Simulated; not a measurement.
Computed with DFT PBE, scalar-relativistic, plane waves, PAW. Settings: cutoff 420 eV, Γ-centred meshes spaced at most about 0.3 Å⁻¹, and about 0.25 Å⁻¹ or finer for metals (2π included), Gaussian smearing. No spin polarisation.

Each guess is relaxed in cell and atoms at zero pressure, on a coarse mesh first where it starts far from rest and then on a converged one. The steps can't lower the symmetry of the start, but it can rise. Energies are static (0 K, no zero-point motion).

Two unrelaxed guesses for AlIn₂Sb₂As:

A.

```xyz
6
Lattice="-2.3632 2.3632 6.1901 2.3632 -2.3632 6.1901 2.3632 2.3632 -6.1901" Properties=species:S:1:pos:R:3 pbc="T T T"
Al    0.0000    0.0000    6.1901
In    0.0000    0.0000    1.7631
In    0.0000    0.0000   10.6172
Sb    0.0000    2.3632    3.0951
Sb    2.3632    0.0000    3.0951
As    0.0000    0.0000    0.0000
```

B.

```xyz
6
Lattice="4.3194 0.0000 0.0000 -2.1597 3.7407 0.0000 0.0000 0.0000 10.1552" Properties=species:S:1:pos:R:3 pbc="T T T"
Al    0.0000    0.0000    0.0000
In    0.0000    2.4938    0.0000
In    2.1597    1.2469    0.0000
Sb    0.0000    0.0000    7.5815
Sb    0.0000    0.0000    2.5737
As    0.0000    0.0000    5.0776
```

Question: Where do they end, and which end is lower?

Answer: A ends lower, by 0.31 eV/atom. A: I4/mmm at 23.0 Å³/atom → I4/mmm at 31.5 Å³/atom; B: P6/mmm at 27.3 Å³/atom → P6/mmm at 41.4 Å³/atom. Counting As or Sb atoms around Al and In (for each partner element, those within 1.25 times its shortest distance or 1.15 times the sum of covalent radii, where it is the nearest in units of that sum or under 1.3; the shortest distance is added where it is long for a bond), the end of A has Al 4 from 2.9 Å, In 5 and the end of B has Al 2, In 6 from 4.0 Å. The end of A holds Sb–Sb nets (shortest 2.92 Å); in the end of B the shortest Sb–Sb distance is 5.06 Å. End of A. Conventional cell: a = 4.130 Å, c = 22.133 Å. Al has 4 As at 2.92 Å; In is surrounded by 1 As at 2.88 Å and 4 Sb at 3.36 Å; Sb is surrounded by 4 Sb at 2.92 Å and 4 In at 3.36 Å; around As lie 2 In at 2.88 Å and 4 Al at 2.92 Å. End of B. Conventional cell: a = 5.263 Å, c = 10.365 Å. Around Al lie 2 Sb at 2.65 Å and 6 In at 3.04 Å; In has 3 In at 3.04 Å and 3 Al at 3.04 Å; around Sb lie 1 As at 2.53 Å and 1 Al at 2.65 Å; around As lie 2 Sb at 2.53 Å.

Ends held by symmetry can be saddle points. Neither end is the lowest form computed: that has space group P6/mmm (No. 191) and lies 196 meV/atom below the better end. Even the lowest of the cells shown lies +0.30 eV/atom against the elements. These runs have no spin–orbit coupling, which can matter for Sb. Some candidate types were left out of the draw beforehand, so a known form may be missing.
